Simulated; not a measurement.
A free-standing 2H monolayer of SnI2 was relaxed with 5 functionals, cell and atoms free, the symmetry of the start kept (meshes: PBE 12×12×1, r2SCAN 6×6×1, PBEsol 6×6×1, LDA 6×6×1, HSE06 6×6×1). Values at 0 K without nuclear motion; spin polarisation is off, and the phase may be a hypothetical one.

The PBEsol result:
```
CELL_PARAMETERS angstrom
4.29133 0.00000 0.00000
-2.14567 3.71640 0.00000
0.00000 0.00000 31.00983
ATOMIC_POSITIONS crystal
Sn 0.33333 0.66667 0.29023
I 0.66667 0.33333 0.35497
I 0.66667 0.33333 0.22549
```
The sheet repeats along a and b alone.

In-plane lattice: a = 4.291 Å, b = 4.291 Å, γ = 120.0°; thickness between the outer nuclei 4.02 Å. Sn is surrounded by 6 I at 3.19 Å; I is surrounded by 3 Sn at 3.19 Å.

**Question.** How does the cell change with PBE?

**Answer.** a = 4.422 Å; the area differs by +6.2 % from PBEsol's. Sn has 6 I at 3.25 Å; I has 3 Sn at 3.25 Å.

**Question.** What lattice does HSE06 give?

**Answer.** a = 4.395 Å; the area differs by +4.9 % from PBEsol's. Sn has 6 I at 3.23 Å; I has 3 Sn at 3.23 Å.

**Question.** Held at the r2SCAN cell, what mean stress do LDA and PBE find, and does its sign point to their own minimum?

**Answer.** Yes. LDA -1.46 N/m, and its relaxed area is -7.2 % from r2SCAN's; PBE +0.37 N/m, and its relaxed area is +2.2 % from r2SCAN's. Compression counts positive, so a positive stress asks for a larger cell.
